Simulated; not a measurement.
Below is a relaxed structure of P. The cell was found from a structure generator's guess, not taken from experiment.

Method: DFT PBE, scalar-relativistic, plane waves, PAW. Cutoff 420 eV, Γ-centred mesh, Gaussian smearing, no spin polarisation.

```xyz
8
Lattice="-3.3360 3.3360 3.3360 3.3360 -3.3360 3.3360 3.3360 3.3360 -3.3360" Properties=species:S:1:pos:R:3 pbc="T T T"
P     2.3220    2.3220    2.3220
P     1.0140    4.3499   -1.0140
P    -1.0140    1.0140    4.3499
P     4.3499   -1.0140    1.0140
P     1.0140    1.0140    1.0140
P    -1.0140    2.3220    1.0140
P     1.0140   -1.0140    2.3220
P     2.3220    1.0140   -1.0140
```

Energies count from the standard state of P at the same level. The references include black phosphorus.

(1) What space group does it have?

(2) How far does it lie from the standard state of P?

(3) Is it a metal?

(4) From what recipe could a structure generator have reached it?

Results:

(1) Ia-3 (No. 206). Conventional cell: a = 6.672 Å. P has 1 P at 2.27 Å and 3 P at 2.41 Å.

(2) +0.42 eV/atom. It lies above the standard state, so it could only be metastable.

(3) Yes, bands cross the Fermi level on the 8×8×8 mesh.

(4) One such recipe: 4-connected net of one element (Ia-3, No. 206). Other recipes can lead to the same cell.

The last run used an 8×8×8 mesh for its 8-atom cell and Gaussian smearing of 0.10 eV. The reference form of P is held partly by dispersion forces, which this level lacks. A structure relaxed within its symmetry needn't be a true minimum.

Wall-clock times with 8 atoms in the input, where recorded: PBE single point, 2.4 s; PBE cell relaxation (2 runs), 21 to 39 s each. They ran on one thread of Intel Xeon. Launch command: `dft run input.yaml --threads 1 --pin off --max-ram 2560MiB --backend cpu --events-out ev --progress --plain --runs-dir out`. This isn't a like-for-like benchmark. The hosts were shared with other jobs. The program was a development build.
